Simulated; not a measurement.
CSiHH as a chair-type functionalised monolayer, relaxed with r2SCAN in a PAW code. In-plane lattice: a = 3.103 Å, b = 3.103 Å, γ = 120.0°; thickness between the outer nuclei 3.16 Å. Around C lie 1 H at 1.10 Å and 3 Si at 1.88 Å; around Si lie 1 H at 1.49 Å and 3 C at 1.88 Å; around H lie 1 C at 1.10 Å; around H lie 1 Si at 1.49 Å.

The axes x, y and z are those of this cell:
```
CELL_PARAMETERS angstrom
3.10332 0.00000 0.00000
-1.55166 2.68755 0.00000
0.00000 0.00000 29.87067
ATOMIC_POSITIONS crystal
C 0.33333 0.66667 0.34459
Si 0.66667 0.33333 0.32549
H 0.33333 0.66667 0.38144
H 0.66667 0.33333 0.27572
```
Periodic in the plane only; c spans the vacuum.

Unstrained: The PBE gap is direct at Γ: 3.752 eV. The r2SCAN gap is direct at Γ: 4.409 eV. HSE06 gives a direct gap of 4.585 eV at Γ. Meshes: PBE 12×12×1, r2SCAN 12×12×1, HSE06 6×6×1. Strains are changes of length per length, and xy shears are angles. After each strain the atoms were relaxed again with r2SCAN within the symmetry that the strain leaves, so tilts or polar shifts that break it weren't tested; points keep the names that they have in the unstrained zone. Simulation only: spin-unpolarised, and no claim that this is the phase found in nature.

Task: Estimate what uniaxial +2.0 % along x, other directions held does to the gap.

Result: PBE: the gap goes from 3.752 to 3.742 eV (-0.010 eV). r2SCAN: the gap goes from 4.409 to 4.316 eV (-0.093 eV); it turns from direct (Γ) to indirect (Γ → M [(0, -1/2, 0)]). HSE06: the gap goes from 4.585 to 4.567 eV (-0.018 eV). The r2SCAN energy rises by 3.4 meV an atom.

Task: Estimate what in-plane biaxial +0.5 % does to the gap.

Result: PBE: the gap goes from 3.752 to 3.794 eV (+0.042 eV). r2SCAN: the gap goes from 4.409 to 4.452 eV (+0.043 eV). HSE06: the gap goes from 4.585 to 4.623 eV (+0.038 eV). The r2SCAN energy rises by 0.5 meV an atom.

Task: Apply xy shear, engineering strain (angle) -0.5 %. How far does the gap move, against the unstrained cell?

Result: PBE: the gap goes from 3.752 to 3.729 eV (-0.023 eV). r2SCAN: the gap goes from 4.409 to 4.384 eV (-0.025 eV). HSE06: the gap goes from 4.585 to 4.561 eV (-0.024 eV). The r2SCAN energy rises by 0.1 meV an atom.

Task: Apply uniaxial -2.5 % along y, other directions held. How far does the gap move, against the unstrained cell?

Result: PBE: the gap goes from 3.752 to 3.505 eV (-0.247 eV). r2SCAN: the gap goes from 4.409 to 4.155 eV (-0.254 eV). HSE06: the gap goes from 4.585 to 4.345 eV (-0.240 eV). The r2SCAN energy rises by 5.6 meV an atom.

The meshes of the hybrids are coarse, so their gaps aren't converged to the digits shown.

Wall times with 4 atoms in the input: PBE single point (5 runs), 2.2 to 6.8 s each; r2SCAN single point (5 runs), 5.3 to 16 s each; HSE06 single point (5 runs), 24 to 45 s each. They ran on 4 threads of Arm Neoverse V2. Launch command: `dft run input.yaml --threads 4 --pin off --max-ram 5529MiB --backend cpu --events-out ev --progress --plain --runs-dir out`. Each time covers all that its run computed. The hosts were shared, and the program was a development build.
